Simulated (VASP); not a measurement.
# OZr in VASP: reference runs

Aim: a first look at OZr with PBE, on the cell as given.

Everything below comes from runs of VASP 6.6.1. Logs are shortened: lines on timing, memory, paths and dates and some standing lists are left out, and cuts for length are marked.

**1. Starting point**

The cell holds a molecule in a box, 2 atoms: a = 9.000 Å, b = 9.000 Å, c = 11.000 Å, α = 90.00°, β = 90.00°, γ = 90.00°.

**2. Single point, PBE**

The input, INCAR:

```
SYSTEM = ZrO
PREC = Accurate ; ENCUT = 520
EDIFF = 1E-7 ; ISMEAR = 0
SIGMA = 0.01 ; LREAL = .False.
LASPH = .True. ; NELM = 80
ALGO = Normal ; ISIF = 2
LWAVE = .False. ; LCHARG = .False.
GGA = PE ; NBANDS = 16
```

The input, KPOINTS:

```
regular mesh
0
Gamma
  1 1 1
  0 0 0
```

The input, POSCAR:

```
ZrO
1.0
    9.0000000000      0.0000000000      0.0000000000
    0.0000000000      9.0000000000      0.0000000000
    0.0000000000      0.0000000000     11.0000000000
O Zr
1 1
Direct
    0.5014444400      0.5023333300      0.4252909100
    0.5014444400      0.5023333300      0.5808909100
```

Potentials or basis: VASP PAW PBE potentials, release 64 (O, Zr_sv).

Launch:

```bash
> cat potpaw_PBE.64/O/POTCAR potpaw_PBE.64/Zr_sv/POTCAR > POTCAR
> mpirun -np 1 vasp_gam > vasp.out
```

OUTCAR:

```text
SYSTEM = ZrO
   PREC = Accurate
   ENCUT = 520
   EDIFF = 1E-7
   ISMEAR = 0
   LREAL = .False.
   LASPH = .True.
   NELM = 80
   ISIF = 2
   GGA = PE

 ion  position               nearest neighbor table
   1  0.501  0.502  0.425-   2 1.71
   2  0.501  0.502  0.581-   1 1.71

  LATTYP: Found a simple tetragonal cell.
 ALAT       =     9.0000000000
 C/A-ratio  =     1.2222222222

  Lattice vectors:

 A1 = (   9.0000000000,   0.0000000000,   0.0000000000)
 A2 = (   0.0000000000,   9.0000000000,   0.0000000000)
 A3 = (   0.0000000000,   0.0000000000,  11.0000000000)

Analysis of symmetry for initial positions (statically):
=====================================================================
 Subroutine PRICEL returns:
 Original cell was already a primitive cell.

 Routine SETGRP: Setting up the symmetry group for a
 simple tetragonal supercell.

 Subroutine GETGRP returns: Found  8 space group operations
 (whereof  1 operations were pure point group operations)
 out of a pool of 16 trial point group operations.

The static configuration has the point symmetry C_1 .
 The point group associated with its full space group is C_4v.

Analysis of symmetry for dynamics (positions and initial velocities):
=====================================================================
 Subroutine PRICEL returns:
 Original cell was already a primitive cell.

 Routine SETGRP: Setting up the symmetry group for a
 simple tetragonal supercell.

 Subroutine GETGRP returns: Found  8 space group operations
 (whereof  1 operations were pure point group operations)
 out of a pool of 16 trial point group operations.

The dynamic configuration has the point symmetry C_1 .
 The point group associated with its full space group is C_4v.

 Subroutine INISYM returns: Found  8 space group operations
 (whereof  1 operations are pure point group operations),
 and found     1 'primitive' translations

----------------------------------------------------------------------------------------

                                     Primitive cell

  volume of cell :     891.0000

  direct lattice vectors                    reciprocal lattice vectors
     9.000000000  0.000000000  0.000000000     0.111111111  0.000000000  0.000000000
     0.000000000  9.000000000  0.000000000     0.000000000  0.111111111  0.000000000
     0.000000000  0.000000000 11.000000000     0.000000000  0.000000000  0.090909091

  length of vectors
     9.000000000  9.000000000 11.000000000     0.111111111  0.111111111  0.090909091

  position of ions in fractional coordinates (direct lattice)
     0.501444440  0.502333330  0.425290910
     0.501444440  0.502333330  0.580890910

  ion indices of the primitive-cell ions
   primitive index   ion index
                 1           1
                 2           2

----------------------------------------------------------------------------------------

 KPOINTS: regular mesh

Automatic generation of k-mesh.
 Grid dimensions read from file:
 generate k-points for:    1    1    1

 Generating k-lattice:

  Cartesian coordinates                     Fractional coordinates (reciprocal lattice)
     0.111111111  0.000000000  0.000000000     1.000000000  0.000000000  0.000000000
     0.000000000  0.111111111  0.000000000     0.000000000  1.000000000  0.000000000
     0.000000000  0.000000000  0.090909091     0.000000000  0.000000000  1.000000000

  Length of vectors
     0.111111111  0.111111111  0.090909091

  Shift w.r.t. Gamma in fractional coordinates (k-lattice)
     0.000000000  0.000000000  0.000000000

 Subroutine IBZKPT returns following result:
 ===========================================

 Found      1 irreducible k-points:

 Following reciprocal coordinates:
            Coordinates               Weight
  0.000000  0.000000  0.000000      1.000000
   k-points           NKPTS =      1   k-points in BZ     NKDIM =      1   number of bands    NBANDS=     16
   number of dos      NEDOS =    301   number of ions     NIONS =      2
   total plane-waves  NPLWV = 411600
   dimension x,y,z NGX =    70 NGY =   70 NGZ =   84
   dimension x,y,z NGXF=   140 NGYF=  140 NGZF=  168
   ions per type =               1   1
   NGX,Y,Z   is equivalent  to a cutoff of  12.93, 12.93, 12.70 a.u.
   NGXF,Y,Z  is equivalent  to a cutoff of  25.86, 25.86, 25.39 a.u.
 SYSTEM =  ZrO
   PREC   = accura    normal or accurate (medium, high low for compatibility)
   ISTART =      0    job   : 0-new  1-cont  2-samecut
   ICHARG =      2    charge: 1-file 2-atom 10-const
   ISPIN  =      1    spin polarized calculation?
   LNONCOLLINEAR =      F non collinear calculations
   LSORBIT =      F    spin-orbit coupling
   LASPH  =      T    aspherical Exc in radial PAW
   ENCUT  =  520.0 eV  38.22 Ry    6.18 a.u.  16.73 16.73 20.45*2*pi/ulx,y,z
   NELM   =     80;   NELMIN=  2; NELMDL= -5     # of ELM steps
   EDIFF  = 0.1E-06   stopping-criterion for ELM
   LREAL  =      F    real-space projection
   EDIFFG = 0.1E-05   stopping-criterion for IOM
   NSW    =      0    number of steps for IOM
   IBRION =     -1    ionic relax: 0-MD 1-quasi-New 2-CG
   NFREE  =      0    steps in history (QN), initial steepest desc. (CG)
   ISIF   =      2    stress and relaxation
   ISYM   =      2    0-nonsym 1-usesym 2-fastsym
   POTIM  = 0.5000    time-step for ionic-motion
   TEBEG  =    0.0;   TEEND  =   0.0 temperature during run
   PSTRESS=    0.0 pullay stress
   NELECT =      18.0000    total number of electrons
   NUPDOWN=      -1.0000    fix difference up-down
   EMIN   =  10.00;   EMAX   =-10.00  energy-range for DOS
   EFERMI =   0.00;   METHOD = LEGACY
   ISMEAR =     0;   SIGMA  =   0.01  broadening in eV -4-tet -1-fermi 0-gaus
   EFERMI_NEDOS =   21; number of points for ismear=-14 and -15
   IALGO  =     38    algorithm
   IMIX   =      4    mixing-type and parameters
     AMIX     =   0.40;   BMIX     =  1.00
     AMIX_MAG =   1.60;   BMIX_MAG =  1.00
  volume/ion in A,a.u.               =     445.50      3006.38
  Fermi-wavevector in a.u.,A,eV,Ry     =   0.445868  0.842569  2.704816  0.198798
  Thomas-Fermi vector in A             =   1.423827
   LORBIT       =      0    0 simple, 1 ext, 2 COOP (PROOUT), +10 PAW based schemes
   GGA     = PE    functional components
   LHFCALC =     F    Hartree Fock is set to
   AEXX    =    0.0000 exact exchange contribution
   IVDW    =     0    specifies the selected vdW correction
   LEPSILON=     F    determine dielectric tensor
   LRPA    =     F    only Hartree local field effects (RPA)
 non-spin polarized calculation
 Gauss-broadening in eV      SIGMA  =   0.01
  energy-cutoff  :      520.00
  volume of cell :      891.00
 maximum number of plane-waves:     12007
 NGX is ok and might be reduce to    70
   NGX = 33   NGY = 33   NGZ = 41

 number of electron      17.9999999 magnetization

 Free energy of the ion-electron system (eV)
  ---------------------------------------------------
  ext. energy  EPLUGINS =         0.00000000
  ---------------------------------------------------
  free energy    TOTEN  =       -12.58680813 eV

  energy without entropy =      -12.58680813  energy(sigma->0) =      -12.58680813

 E-fermi :  -4.0056     XC(G=0):  -1.5124

 val. band max:       -4.1268088044   @ k =   0.0000   0.0000   0.0000
 cond. band min:      -3.9004122316   @ k =   0.0000   0.0000   0.0000
 fundamental gap:      0.2263965728
 Fermi energy:        -4.0056072460

 k-point     1 :       0.0000    0.0000    0.0000
  band No.  band energies     occupation
      1     -54.9324      2.00000
      2     -33.4507      2.00000
      3     -32.9748      2.00000
      4     -32.9748      2.00000
      5     -21.3296      2.00000
      6      -8.3096      2.00000
[... 8 lines left out ...]
     15      -0.1675      0.00000
     16      -0.1675      0.00000

------------------------ aborting loop because EDIFF is reached ----------------------------------------

  FORCE on cell =-STRESS in cart. coord.  units (eV):
  Direction    XX          YY          ZZ          XY          YZ          ZX
  --------------------------------------------------------------------------------------
  -------------------------------------------------------------------------------------
  Total       -0.2030605     -0.2030605      0.8224220      0.0000000      0.0000000     -0.0000000
  in kB       -0.3651390     -0.3651390      1.4788618      0.0000000      0.0000000     -0.0000000
  external PRESSURE =       0.2495279 kB  Pullay stress =       0.0000000 kB

 VOLUME and BASIS-vectors are now :
 -----------------------------------------------------------------------------
  energy-cutoff  :      520.00
  volume of cell :      891.00
      direct lattice vectors                 reciprocal lattice vectors
     9.000000000  0.000000000  0.000000000     0.111111111  0.000000000  0.000000000
     0.000000000  9.000000000  0.000000000     0.000000000  0.111111111  0.000000000
     0.000000000  0.000000000 11.000000000     0.000000000  0.000000000  0.090909091

 POSITION                                       TOTAL-FORCE (eV/Angst)
 -----------------------------------------------------------------------------------
      4.51300      4.52100      4.67820         0.000000     -0.000000     -0.520427
      4.51300      4.52100      6.38980         0.000000      0.000000      0.520427
 -----------------------------------------------------------------------------------
    total drift:                                0.000042      0.000050     -0.000365

  FREE ENERGIE OF THE ION-ELECTRON SYSTEM (eV)
  ---------------------------------------------------
  free  energy   TOTEN  =       -12.5868081300 eV

  energy  without entropy=      -12.5868081300  energy(sigma->0) =      -12.58680813
```

It took 2.1 min on 1 thread of Intel Xeon Platinum 8375C at 2.90GHz (Ice Lake), shared host; peak memory 0.72 GiB.

What came out:

| Quantity | Value |
| --- | --- |
| Free energy | -12.5868 eV |
| Largest force | 0.520 eV/Å |
| Gap between the frontier levels | 0.23 eV |

Forces in eV/Å, atoms in the order of the input:
```
O    0.000  0.000 -0.520
Zr   0.000  0.000  0.520
```

Levels at points of the mesh, in eV from the valence-band top:
```tsv
k point	band 5	band 6	band 7	band 8	band 9	band 10	band 11	band 12	band 13	band 14
(0.00, 0.00, 0.00)	-17.20	-4.18	-4.18	-3.98	0.00	0.23	0.23	1.85	1.85	2.86
```
